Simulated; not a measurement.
# Polymorphs of Co2W3

These are results of an electronic-structure code, DFT PBE, scalar-relativistic, plane waves, PAW, not measurements. Settings: cutoff 420 eV, Γ-centred meshes spaced at most about 0.3 Å⁻¹, and about 0.25 Å⁻¹ or finer for metals (2π included), Gaussian smearing. Spin is collinear in cells that carry moments; the others ran without spin or lost their moments.

The zero of energy is the elements' standard structures at the same level; no fitted shifts are applied.

All energies are static (0 K, no zero-point motion). The comparison covers the computed candidates alone. The k mesh leaves some 4 meV/atom of noise in the energy of each metallic cell. These runs have no spin–orbit coupling, which can matter for W. Another magnetic order may lie lower.

Invented guesses were relaxed alike, and ends that match in structure, energy and magnetic state were merged. ΔE counts from the first row. Coordination counts all near atoms (those within 1.25 times the shortest distance at each site; a plus sign parts nearer from farther groups; a slash parts the counts of unlike sites). The ends were matched against large subsets of the Crystallography Open Database and the Materials Project, so a missing match doesn't prove that a structure is unreported.

| # | reached from | type and space group | atoms | Å³/atom | coordination | ΔE (meV/atom) | gap on mesh (eV) | moments | in databases |
| --- | --- | --- | --- | --- | --- | --- | --- | --- | --- |
| 1 | Co and W ordered on bcc sites, changed on relaxing | I4/mmm (No. 139) | 5 | 13.8 | Co 12, W 12/8+4 | 0 | 0.00 | none | no match |
| 2 | Co and W ordered on bcc sites | Fmmm (No. 69) | 5 | 14.1 | Co 12, W 12/8+6 | 83 | 0.00 | parallel, 1.3 μB | no match |
| 3 | Co and W ordered on bcc sites | R-3m (No. 166) | 5 | 14.1 | Co 8+6, W 8+6 | 165 | 0.00 | none | no match |
| 4 | Co and W ordered on hcp sites | P-6m2 (No. 187) | 10 | 14.1 | Co 12, W 12 | 211 | 0.00 | parallel, 0.5 μB | no match |
| 5 | Co and W ordered on hcp sites | P6_3/mmc (No. 194) | 10 | 14.3 | Co 12, W 12 | 296 | 0.00 | none | no match |
| 6 | Co and W ordered on hcp sites | P-3m1 (No. 164) | 10 | 14.5 | Co 12, W 12 | 301 | 0.00 | parallel, 1.4 μB | no match |

The lowest: Space group I4/mmm (No. 139), tetragonal, a = 2.673 Å, c = 19.284 Å. Around Co lie 8 W at 2.63–2.64 Å and 4 Co at 2.67 Å; W on a site of symmetry 4mm is surrounded by 4 Co at 2.63 Å, 4 W at 2.67 Å and 4 W at 2.97 Å; W on a site of symmetry 4/mmm has 8 Co at 2.64 Å and 4 W at 2.67 Å. Its energy over the elements is +0.07 eV/atom. A positive value: parting into the elements would lower its energy. An observed structure of this formula, if there is one, may be missing.

```cif
data_structure
_symmetry_space_group_name_H-M 'I4/mmm'
_symmetry_Int_Tables_number 139
_cell_length_a 2.6734
_cell_length_b 2.6734
_cell_length_c 19.2845
_cell_angle_alpha 90.000
_cell_angle_beta 90.000
_cell_angle_gamma 90.000
_cell_volume 137.83
loop_
_atom_site_label
_atom_site_type_symbol
_atom_site_symmetry_multiplicity
_atom_site_Wyckoff_symbol
_atom_site_fract_x
_atom_site_fract_y
_atom_site_fract_z
_atom_site_occupancy
Co1 Co 4 e 0.50000 0.50000 0.40440 1
W1 W 4 e 0.00000 0.00000 0.30936 1
W2 W 2 b 0.50000 0.50000 0.00000 1
```

The second: Space group Fmmm (No. 69), orthorhombic, a = 3.300 Å, b = 4.215 Å, c = 20.309 Å. Co is surrounded by 2 Co at 2.35 Å, 2 W at 2.56 Å, 6 Co at 2.68–2.69 Å and 2 W at 2.87 Å; W on a site of symmetry mm2 is surrounded by 2 Co at 2.56 Å, 6 W at 2.68–2.82 Å, 2 Co at 2.87 Å, 2 W at 3.11 Å and 2 W at 3.30 Å; W on a site of symmetry mmm has 8 W at 2.68–2.82 Å, 4 W at 3.11 Å and 2 W at 3.30 Å. Counting all near atoms, the first has Co 12, W 12/8+4 and the second has Co 12, W 12/8+6. Shaken at random and relaxed again, row 1 came back. Cells without such a test can be saddle points.

```xyz
5
Lattice="0.0000 2.1073 10.1546 1.6502 0.0000 10.1546 1.6502 2.1073 0.0000" Properties=species:S:1:pos:R:3 pbc="T T T"
Co    1.6502    2.1073   14.3952
Co    1.6502    2.1073    5.9139
W     1.6502    2.1073   18.0209
W     1.6502    2.1073   10.1546
W     1.6502    2.1073    2.2882
```

Some candidate types were left out of the draw beforehand, so a known form may be missing.
